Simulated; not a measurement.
# What a trial cell of YB₆ relaxes into

Computed with an electronic-structure code, DFT PBE, scalar-relativistic, plane waves, PAW. Cutoff 420 eV, Γ-centred k mesh, Gaussian smearing, no spin polarisation in the final step.

The start is a random cell of YB₆ with space group R3m (No. 160), drawn with lower limits on the distances.

```xyz
7
Lattice="2.8284 1.6330 2.5188 -2.8284 1.6330 2.5188 0.0000 -3.2659 2.5188" Properties=species:S:1:pos:R:3 pbc="T T T"
Y     0.0000    0.0000    5.0376
B    -0.6432   -2.0567    2.5555
B     0.6432   -2.0567    2.5555
B    -2.1027    0.4713    2.5555
B     2.1027    0.4713    2.5555
B    -1.4595    1.5854    2.5555
B     1.4595    1.5854    2.5555
```

Cell and atoms relax at zero pressure; the relaxation can't lower the symmetry of the start. After a coarse first stage the cell is made exact in the group found at 0.06 Å.

Energies over the elements count from the elements' standard structures at the same level, with no empirical corrections.

Q: What does it relax into?

A: It ends in Im-3m (No. 229). Conventional cell: a = 5.014 Å. Y has 24 B at 2.80 Å; B is coordinated by 4 B at 1.77 Å.

Space group Im-3m (No. 229). a = 5.014 Å, b = 5.014 Å, c = 5.014 Å, α = 90.00°, β = 90.00°, γ = 90.00°
| atom | site | symmetry | x | y | z |
| --- | --- | --- | --- | --- | --- |
| Y | 2a | m-3m | 0.0000 | 0.0000 | 0.0000 |
| B | 12d | -4m.2 | 0.0000 | 0.5000 | 0.2500 |

Q: What are its volume, energy, density and gap?

A: The volume per atom is 9.01 Å³. The density is 4.05 g/cm³, the energy over the elements is -0.06 eV/atom and the gap on the 10×10×10 mesh is 0 eV (a metal).

The final run used a 10×10×10 mesh on its 7-atom cell and 0.10 eV smearing. For metals, differences of a few meV/atom aren't resolved. A structure relaxed within its symmetry needn't be a true minimum. The steps took of the order of 2 core-minutes in all.

Hardware for the timed run behind this: one thread of Arm Neoverse V1. The host was shared, and the program was a development build.
